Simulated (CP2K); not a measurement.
# SnO at PBE/DZVP: moving one setting at a time, part 2 of 2

Which settings matter? One reference run, then one change at a time; some changes are unwise on purpose.

CP2K 2026.2. Earlier steps stand in the parts before.

## Step 6: Change: ALPHA = 0.6

Contents of run.inp:

```
&GLOBAL
 PROJECT run
 RUN_TYPE ENERGY_FORCE
 PRINT_LEVEL LOW
&END GLOBAL
&FORCE_EVAL
 METHOD QS
 STRESS_TENSOR ANALYTICAL
 &DFT
  BASIS_SET_FILE_NAME BASIS_MOLOPT
  POTENTIAL_FILE_NAME GTH_POTENTIALS
  &QS
   EXTRAPOLATION USE_GUESS
  &END QS
  &MGRID
   CUTOFF 500
   REL_CUTOFF 50
  &END MGRID
  &XC
   &XC_FUNCTIONAL PBE
   &END XC_FUNCTIONAL
  &END XC
  &KPOINTS
   SCHEME MONKHORST-PACK 5 5 5
   SYMMETRY F
   FULL_GRID F
  &END KPOINTS
  &SCF
   ADDED_MOS 8
   EPS_SCF 1e-6
   MAX_SCF 80
   &DIAGONALIZATION
   &END DIAGONALIZATION
   &MIXING
    METHOD BROYDEN_MIXING
    ALPHA 0.6
   &END MIXING
   &SMEAR
    METHOD FERMI_DIRAC
    ELECTRONIC_TEMPERATURE [K] 232
   &END SMEAR
   &PRINT
    &ITERATION_INFO
    &END ITERATION_INFO
   &END PRINT
  &END SCF
  &PRINT
   &BAND_STRUCTURE
    FILE_NAME bands.bs
    ADDED_MOS 6
    &KPOINT_SET
     UNITS B_VECTOR
     SPECIAL_POINT 0.00000000 0.00000000 0.00000000
     NPOINTS 0
    &END KPOINT_SET
    &KPOINT_SET
     UNITS B_VECTOR
     SPECIAL_POINT -0.50000000 -0.50000000 0.00000000
     NPOINTS 0
    &END KPOINT_SET
    &KPOINT_SET
     UNITS B_VECTOR
     SPECIAL_POINT -0.37500000 -0.37500000 0.25000000
     NPOINTS 0
    &END KPOINT_SET
    &KPOINT_SET
     UNITS B_VECTOR
     SPECIAL_POINT -0.37500000 0.00000000 0.37500000
     NPOINTS 0
    &END KPOINT_SET
    &KPOINT_SET
     UNITS B_VECTOR
     SPECIAL_POINT 0.00000000 0.00000000 0.50000000
     NPOINTS 0
    &END KPOINT_SET
    &KPOINT_SET
     UNITS B_VECTOR
     SPECIAL_POINT -0.50000000 -0.25000000 0.25000000
     NPOINTS 0
    &END KPOINT_SET
    &KPOINT_SET
     UNITS B_VECTOR
     SPECIAL_POINT -0.50000000 -0.40000000 0.10000000
     NPOINTS 0
    &END KPOINT_SET
   &END BAND_STRUCTURE
  &END PRINT
 &END DFT
 &SUBSYS
  &CELL
   A 3.82999398 0.00000000 0.00000000
   B 1.91499699 3.31687208 0.00000000
   C 1.91499699 1.10562403 3.12717699
  &END CELL
  &COORD
   SCALED
   Sn 0.00000000 -0.00000000 -0.00000000
   O 0.25000000 0.25000000 0.25000000
  &END COORD
  &KIND Sn
   BASIS_SET DZVP-MOLOPT-SR-GTH
   POTENTIAL GTH-PBE
  &END KIND
  &KIND O
   BASIS_SET DZVP-MOLOPT-SR-GTH
   POTENTIAL GTH-PBE
  &END KIND
 &END SUBSYS
 &PRINT
  &STRESS_TENSOR
  &END STRESS_TENSOR
  &FORCES
  &END FORCES
 &END PRINT
&END FORCE_EVAL
```

Command:

```console
$ cp2k.psmp -i run.inp
```

What it wrote, cut to the lines that bear on the results:

```text
[...]
 CP2K| version string:                                       CP2K version 2026.2
[...]
                             - Atoms:                                          2
[...]
                             - Spherical basis functions:                     26
[...]
 Number of electrons:                                                         10
[...]
     1 NoMix/Diag. 0.60E+00    0.4     0.46620317       -19.4783405537 -1.95E+01
[...]
    10 Broy./Diag. 0.60E+00    0.5     0.00000038       -19.5062205193 -8.28E-06
  *** SCF run converged in    10 steps ***
[...]
  Overlap energy of the core charge distribution:               0.00000000023964
  Self energy of the core charge distribution:                -48.98656520855599
  Core Hamiltonian energy:                                     13.30932321231837
  Hartree energy:                                              20.67785845829201
  Exchange-correlation energy:                                 -4.50683697813974
  Electronic entropic energy:                                  -0.00000000347968
  Fermi energy:                                                 0.16799164556146
  Total energy:                                               -19.50622051932542
  Total energy (extrapolated to T->0):                        -19.50622051758558
[...]
 ENERGY| Total FORCE_EVAL ( QS ) energy [hartree]            -19.506219271338448
 FORCES| Atomic forces [hartree/bohr]
 FORCES|   Atom     x               y               z               |f|
 FORCES|      1 -1.45298010E-07 -1.58339989E-07 -1.50104568E-07   2.62134403E-07
 FORCES|      2  3.84793549E-07  2.96621176E-07  2.47903862E-07   5.45441585E-07
 FORCES| Sum     2.39495539E-07  1.38281187E-07  9.77992943E-08
 FORCES| Total atomic force                                       2.93333431E-07
 STRESS| Analytical stress tensor [bar]
 STRESS|                        x                   y                   z
 STRESS|      x        4.40357982082E+04   1.44624941694E+01   1.02265268525E+01
 STRESS|      y        1.44624941694E+01   4.40190892876E+04   5.67263575502E+00
 STRESS|      z        1.02265268525E+01   5.67263575502E+00   4.40148019696E+04
 STRESS| 1/3 Trace                                             4.40232298218E+04
 STRESS| Determinant                                           8.53189694054E+13
[...]
```

It took 7 s on 2 threads of Arm Neoverse V2, shared host; peak memory 0.25 GiB.

Neither run has a gap; the energy moves by 0.0 meV/atom.

## Step 7: Change: EPS_SCF = 1e-4

run.inp: that of step 6 with these lines changed.

```diff
@@ -29,3 +29,3 @@
    ADDED_MOS 8
-   EPS_SCF 1e-6
+   EPS_SCF 1e-4
    MAX_SCF 80
@@ -35,3 +35,3 @@
     METHOD BROYDEN_MIXING
-    ALPHA 0.6
+    ALPHA 0.3
    &END MIXING
```

Command:

```console
$ cp2k.psmp -i run.inp
```

What it wrote, cut to the lines that bear on the results:

```text
[...]
 CP2K| version string:                                       CP2K version 2026.2
[...]
                             - Atoms:                                          2
[...]
                             - Spherical basis functions:                     26
[...]
 Number of electrons:                                                         10
[...]
     1 NoMix/Diag. 0.30E+00    0.4     0.46620317       -19.4783405537 -1.95E+01
[...]
     8 Broy./Diag. 0.30E+00    0.5     0.00001283       -19.5059888694  1.19E-02
  *** SCF run converged in     8 steps ***
[...]
  Overlap energy of the core charge distribution:               0.00000000023964
  Self energy of the core charge distribution:                -48.98656520855599
  Core Hamiltonian energy:                                     13.30939525651683
  Hartree energy:                                              20.67799702366541
  Exchange-correlation energy:                                 -4.50681593776565
  Electronic entropic energy:                                  -0.00000000348000
  Fermi energy:                                                 0.16798575803122
  Total energy:                                               -19.50598886937984
  Total energy (extrapolated to T->0):                        -19.50598886763985
[...]
 ENERGY| Total FORCE_EVAL ( QS ) energy [hartree]            -19.506219271204223
 FORCES| Atomic forces [hartree/bohr]
 FORCES|   Atom     x               y               z               |f|
 FORCES|      1 -1.44876989E-07 -1.58109442E-07 -1.49951665E-07   2.61674300E-07
 FORCES|      2  3.84369881E-07  2.96389071E-07  2.47749860E-07   5.44946493E-07
 FORCES| Sum     2.39492893E-07  1.38279629E-07  9.77981949E-08
 FORCES| Total atomic force                                       2.93330169E-07
 STRESS| Analytical stress tensor [bar]
 STRESS|                        x                   y                   z
 STRESS|      x        4.40348771682E+04   1.44600886167E+01   1.02248258741E+01
 STRESS|      y        1.44600886167E+01   4.40181709442E+04   5.67170646197E+00
 STRESS|      z        1.02248258741E+01   5.67170646197E+00   4.40138841870E+04
 STRESS| 1/3 Trace                                             4.40223107665E+04
 STRESS| Determinant                                           8.53136260130E+13
[...]
```

Wall time 5.9 s (2 threads of Arm Neoverse V2, shared host); peak memory 0.25 GiB.

Neither run has a gap; the energy moves by 0.0 meV/atom.

## Step 8: Change: CHARGE = 1

run.inp: that of step 7 with these lines changed.

```diff
@@ -9,2 +9,3 @@
  &DFT
+  CHARGE 1
   BASIS_SET_FILE_NAME BASIS_MOLOPT
@@ -29,3 +30,3 @@
    ADDED_MOS 8
-   EPS_SCF 1e-4
+   EPS_SCF 1e-6
    MAX_SCF 80
```

Command:

```console
$ cp2k.psmp -i run.inp
```

What it wrote, cut to the lines that bear on the results:

```text
[...]
 CP2K| version string:                                       CP2K version 2026.2
[...]
                             - Atoms:                                          2
[...]
                             - Spherical basis functions:                     26
[...]
 Number of electrons:                                                          9
[...]
     1 NoMix/Diag. 0.30E+00    0.4     0.96103290       -19.2531411046 -1.93E+01
[...]
    12 Broy./Diag. 0.30E+00    0.5     0.00000029       -19.6489834746 -8.12E-06
  *** SCF run converged in    12 steps ***
[...]
  Overlap energy of the core charge distribution:               0.00000000023964
  Self energy of the core charge distribution:                -48.98656520855599
  Core Hamiltonian energy:                                     12.57058355520229
  Hartree energy:                                              20.90638851514198
  Exchange-correlation energy:                                 -4.13927313803518
  Electronic entropic energy:                                  -0.00011719863437
  Fermi energy:                                                 0.12136524861529
  Total energy:                                               -19.64898347464160
  Total energy (extrapolated to T->0):                        -19.64892487532441
[...]
 ENERGY| Total FORCE_EVAL ( QS ) energy [hartree]            -19.648984771342249
 FORCES| Atomic forces [hartree/bohr]
 FORCES|   Atom     x               y               z               |f|
 FORCES|      1 -2.38541891E-07 -1.66554609E-07 -1.17494948E-07   3.13763819E-07
 FORCES|      2  4.30721658E-07  2.77485594E-07  1.95940493E-07   5.48554535E-07
 FORCES| Sum     1.92179767E-07  1.10930985E-07  7.84455454E-08
 FORCES| Total atomic force                                       2.35356006E-07
 STRESS| Analytical stress tensor [bar]
 STRESS|                        x                   y                   z
 STRESS|      x       -4.20398830013E+05   1.42673441149E+01   1.00885354674E+01
 STRESS|      y        1.42673441149E+01  -4.20415401034E+05   5.75879056502E+00
 STRESS|      z        1.00885354674E+01   5.75879056502E+00  -4.20419618608E+05
 STRESS| 1/3 Trace                                            -4.20411283219E+05
 STRESS| Determinant                                          -7.43058640896E+16
[...]
```

Wall time 8.1 s (2 threads of Arm Neoverse V2, shared host); peak memory 0.25 GiB.

A charged periodic cell is another system, so nothing is compared.

## Step 9: What moved

What follows sums up all 2 parts.

| change | ends | gap (eV) | energy (meV/atom) | pressure (GPa) | time |
| --- | --- | --- | --- | --- | --- |
| none | converged | -0.22 | 0 | 4.4 | 7.1 s |
| CUTOFF = 280 | converged | 0.00 | -4.9 | +0.1 | 7.8 s |
| KPOINTS = 4x4x4 | converged | 0.00 | -1.4 | -0.1 | 7.4 s |
| REL_CUTOFF = 30 | converged | 0.00 | -0.4 | 0.0 | 6.2 s |
| ALPHA = 0.6 | converged | 0.00 | 0.0 | 0.0 | 7 s |
| EPS_SCF = 1e-4 | converged | 0.00 | 0.0 | 0.0 | 5.9 s |
| CHARGE = 1 | converged | – | – | – | 8.1 s |

The first row holds values, the others changes from it. Keys are the program's: temperature in eV (tblite) or K (CP2K), cutoffs in Ry, CUTOFP in Å. Among the numerical settings, CUTOFF = 280 moves the energy most (-4.9 meV/atom). The changed runs test settings; they are no properties of the crystal.
